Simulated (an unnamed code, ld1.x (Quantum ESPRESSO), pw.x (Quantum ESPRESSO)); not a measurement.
# Equation-of-state test of one TM potential (Hf)

* Element: hafnium
* Generator: ld1.x (Quantum ESPRESSO) 7.5
* Type: norm-conserving Troullier–Martins (Kleinman–Bylander form)
* Functional: PBEsol
* Relativity: scalar-relativistic
* Frozen core: [Xe] 4f14
* Valence charge: 4
* Reference configuration: 5d2.5 6s1.5 6p0
* Partial waves: 6p (bound, empty): rc 3.25 bohr; 5d (bound): rc 2.50 bohr; 6s (bound): rc 2.35 bohr
* Local potential: the s channel
* Core correction: Bessel-smoothed model core inside 1.55 bohr

Atomic tests: cutoffs needed: 21 Ry and 30 Ry (the cutoffs (Ry, on a coarse ladder) from which the occupation-weighted sum of valence levels, in a spherical-Bessel basis at the reference potential, stays within 10 and 1 mRy of its value at 400 Ry); ghost test: no extra level below or beside the all-electron valence levels (p, d, s, f tested) (spherical-Bessel basis up to 400 Ry, 20 bohr box); largest excitation error: -423 meV (all-electron minus pseudo) for 5d1 6s0 6p0, out of 7 test configurations.

Crystal test: sc Hf in pw.x 7.5, no spin, 11³ k-points, Fermi–Dirac smearing 0.01 Ry, cutoffs 50/200 Ry. The reference is all-electron LAPW (unnamed code) with the same functional, mesh and smearing; V0 and B0 come from Birch–Murnaghan fits to the pressures at five volumes. Errors are pseudo minus all-electron; Δ is the rms difference of the E(V) curves that follow from these fits, minima aligned, over ±6 % about the mean V0. Mesh and smearing are coarse, so the numbers serve the comparison and aren't converged zero-temperature values; the lattice is a test structure that the element need not adopt.

All-electron: a0 = 2.868 Å (V0 = 23.60 Å³/atom), B0 = 77.8 GPa.

Question: How far does the potential miss the all-electron equation of state?

Answer: mean pressure error (GPa): +0.09; a0 (Å): 2.870; a0 error (%): +0.05; B0 error (%): +1.4; Δ (meV/atom): 0.6. The largest radius (3.25 bohr) exceeds half the bond length (2.72 bohr), so the spheres overlap, which is one possible source of error among others.

```
V (Å³/atom)  P all-electron (GPa)  P pseudo (GPa)
     22.574                  3.72            3.88
     23.168                  1.48            1.61
     23.762                 -0.53           -0.43
     24.356                 -2.33           -2.27
     24.950                 -3.95           -3.93
```

Question: At the middle volume, how do free energy and pressure move when the wave cutoff is lowered (ecutrho kept at four times it)?

Answer:

```csv
cutoff (Ry),shift of F (meV/atom),shift of P (GPa)
22,+89.9,-3.35
30,+5.2,+0.00
40,+2.3,-0.06
```

The run at the middle volume (56 k-points, 7 iterations) took about 3.4 s on one core of a shared host (Neoverse-V1, 64 threads, 503 GiB, load 20).
